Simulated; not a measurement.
## Two states of CaCuPdF6

```
CELL_PARAMETERS angstrom
2.83516 4.74276 0.00133
-2.81997 4.73399 0.01278
-2.83577 1.58270 5.19566
ATOMIC_POSITIONS crystal
Ca 0.50135 0.00608 0.49522
F 0.24887 0.83901 0.78897
F 0.89605 0.47959 0.79077
F 0.63035 0.11531 0.79280
F 0.74634 0.16829 0.21154
F 0.07043 0.55060 0.20634
F 0.35886 0.89624 0.20116
Pd 0.03344 0.97065 0.01974
Cu 0.73688 0.50755 0.18665
```

The numbers come from plane-wave PAW DFT: PBE, with U_eff = 2.16 eV on Cu d, U_eff = 3.82 eV on Pd d (all-electron-ortho-atomic projectors), 420 eV, 4×5×4 (shifted by 0, 0, 0.5 steps) k points, fermi-dirac occupations (width 0.0668 eV). Nothing was relaxed. The cell carries a charge of -1 e on a uniform background.

State A: Pd8 up (collinear spin). State B: no moments (no spin polarisation).

**Question.** Compare the two self-consistent states.

**Answer.** State A is lower by 104.1 meV an atom at zero smearing.

| state | free energy (meV/atom) | largest moment in a small sphere (μB) | net moment (μB/cell) | gap on mesh (eV) | pressure (GPa) | largest force (eV/Å) |
| --- | --- | --- | --- | --- | --- | --- |
| A | 0.0 | 1.20 | 2.00 | 2.06 | n/a | 6.18 |
| B | 103.9 | 0.00 | 0.00 | 0.60 | n/a | 5.12 |

Origin: a cell with a point defect, so it need not be a known compound. Caveats: an odd or shifted mesh can miss the band edges, so this level's true gap may be smaller; atoms or cell far from equilibrium; charged cell with a uniform background.

Cost: of two timed runs behind this (inputs of 9 atoms), the shorter took 60 s of wall time and the longer 87 s, on 2 threads (processor not recorded). The program was a development build.
